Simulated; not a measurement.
**AgAu: convergence with k mesh**

The system is AgAu.

```xyz
2
Lattice="3.0574 0.0000 0.0000 0.0000 3.0574 0.0000 0.0000 0.0000 4.2953" Properties=species:S:1:pos:R:3 pbc="T T T"
Ag    0.0263   -0.0094   -0.0295
Au    1.5104    1.5387    2.1473
```

The cell was built by a generator and needn't be a form met in nature.

The cell isn't the ideal one: atoms moved at random, drawn with an rms of 0.05 Å.

- Program: an electronic-structure code
- Task: convergence study
- Functional: LDA
- Potentials or basis: JTH PAW
- Cutoff: 1380 eV (not typed: the program's choice for these potentials)
- k mesh: 3 × 3 × 2
- Occupations: cold, width 0.1 eV
- Spin: no spin polarisation

These are the settings of the first run; the series varies k mesh, with any setting tied to it.

Hardware: 2 threads of Arm Neoverse V1, with other jobs on the host.

| k mesh | energy less the tightest run, at zero smearing (meV/atom) | pressure (GPa) | largest force (eV/Å) | SCF cycles | CPU time (s) | peak memory (GiB) |
| --- | --- | --- | --- | --- | --- | --- |
| 3 × 3 × 2 | -150.14 | -20.88 | 0.056 | 9 | 3.4 | 0.32 |
| 3 × 3 × 3 | -115.71 | -19.42 | 0.046 | 8 | 4.5 | 0.34 |
| 4 × 4 × 3 | 111.49 | -18.79 | 0.057 | 9 | 9.4 | 0.37 |
| 5 × 5 × 4 | -36.99 | -19.38 | 0.053 | 9 | 16 | 0.44 |
| 6 × 6 × 5 | 26.06 | -18.92 | 0.055 | 9 | 29 | 0.55 |
| 8 × 8 × 6 | 7.10 | -18.71 | 0.055 | 9 | 62 | 0.84 |
| 10 × 10 × 7 | 3.10 | -18.57 | 0.050 | 9 | 110 | 1.3 |
| 12 × 12 × 9 | 1.02 | -18.61 | 0.051 | 9 | 220 | 2.1 |
| 14 × 14 × 10 | 0.00 | -18.65 | 0.054 | 9 | 320 | 3 |

Against the tightest run, the pressure stays within 0.1 GPa from 8 × 8 × 6 on; the largest force stays within 0.005 eV/Å from 4 × 4 × 3 on. Not settled before the last step: the energy (to 1 meV/atom). Meshes of other sizes hit other points, so gaps and Fermi surfaces needn't settle smoothly. The tightest run that finished is the yardstick and may itself not be fully converged.

Spin-orbit coupling is left out, which matters for the levels of Au.
